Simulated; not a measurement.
## Sc2S3: rattling a relaxed structure

It was reached by relaxing an invented guess, and it needn't be the stable form of this composition.

The calculation used DFT PBE, scalar-relativistic, plane waves, PAW. Plane waves to 420 eV, a k mesh through Γ of 10×10×10 on the computed 5-atom cell and Gaussian smearing (0.02 eV); no spin polarisation.

The cell below (5 atoms, space group Immm (No. 71)) is relaxed within its symmetry.

```cif
data_structure
_symmetry_space_group_name_H-M 'P 1'
_symmetry_Int_Tables_number 1
_cell_length_a 6.5616
_cell_length_b 6.5616
_cell_length_c 6.5616
_cell_angle_alpha 147.468
_cell_angle_beta 133.914
_cell_angle_gamma 57.543
_cell_volume 108.59
loop_
_atom_site_label
_atom_site_type_symbol
_atom_site_fract_x
_atom_site_fract_y
_atom_site_fract_z
_atom_site_occupancy
Sc1 Sc 0.65943 0.65943 0.00000 1
Sc2 Sc 0.34057 0.34057 0.00000 1
S1 S 0.50000 0.00000 0.50000 1
S2 S 0.18582 0.68582 0.50000 1
S3 S 0.81418 0.31418 0.50000 1
```

For the test a repeat of it with 10 atoms (edges 3.68, 6.56, 9.79 Å) was strained at random (σ = 1.5 % a component), the atoms were moved at random (σ = 0.05 Å), and all was relaxed again on a coarse 4×4×4 mesh (in the run’s order of axes) with 0.10 eV smearing, with no symmetry imposed.

Task: Does it come back?

Result: It returns, within 1 meV/atom of the unmoved cell on that mesh and with the same symmetry when read at 0.1 Å. So it is stable against the distortions that fit this cell and that this random move excites. Modes that don't fit the cell aren't tested.

Wall time of the runs, where recorded: PBE single point (10 atoms), 15 s; PBE cell relaxation (2 runs, 5 to 10 atoms), 95 s to 2.6 min each. They ran on one thread of Arm Neoverse V1. Launch command: `dft run input.yaml --threads 1 --pin off --max-ram 2560MiB --backend cpu --events-out ev --progress --plain --runs-dir out`. Each time covers all that its run computed. The hosts were shared, so the times are rough. The program was a development build.
